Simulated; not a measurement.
Computed with DFT PBE, scalar-relativistic, plane waves, PAW. Settings: cutoff 420 eV, Γ-centred meshes spaced at most about 0.3 Å⁻¹, and about 0.25 Å⁻¹ or finer for metals (2π included), Gaussian smearing. No spin polarisation.

Temperature and zero-point effects are left out.

Compare these two cells of BSe, each relaxed at this level.

1. Space group P6_3mc (No. 186), hexagonal, a = 3.271 Å, c = 7.236 Å. Around B lie 3 Se at 2.07 Å; Se has 3 B at 2.07 Å.

2. Space group P4/nmm (No. 129), tetragonal, a = 3.882 Å, c = 5.812 Å. B is surrounded by 4 Se at 2.18 Å and 4 B at 2.75 Å; Se is surrounded by 4 B at 2.18 Å.

Task: Which is lower in energy, and by how much?

Result: They are level within the accuracy (6 meV/atom apart, with cell 1 the lower in these runs). Cell 1 has space group P6_3mc (No. 186), 16.8 Å³/atom and no gap on its mesh; cell 2 has the anti-litharge type, space group P4/nmm (No. 129), 21.9 Å³/atom and no gap. Counting Se atoms around B (those within 1.25 times the shortest such distance or 1.15 times the sum of covalent radii), cell 1 has B 3 and cell 2 has B 4. Even the lower one lies +0.70 eV/atom against the reference forms of the elements (uncorrected), so neither is stable at this level. Both come from invented guesses.

The k mesh leaves some 4 meV/atom of noise in the energy of each metallic cell. No dispersion correction is applied, so the spacing and binding between layers, chains or molecules are poorly described (P6_3mc, P4/nmm), and this can change margins and order among such cells. Cells relaxed within their symmetry can be saddle points.
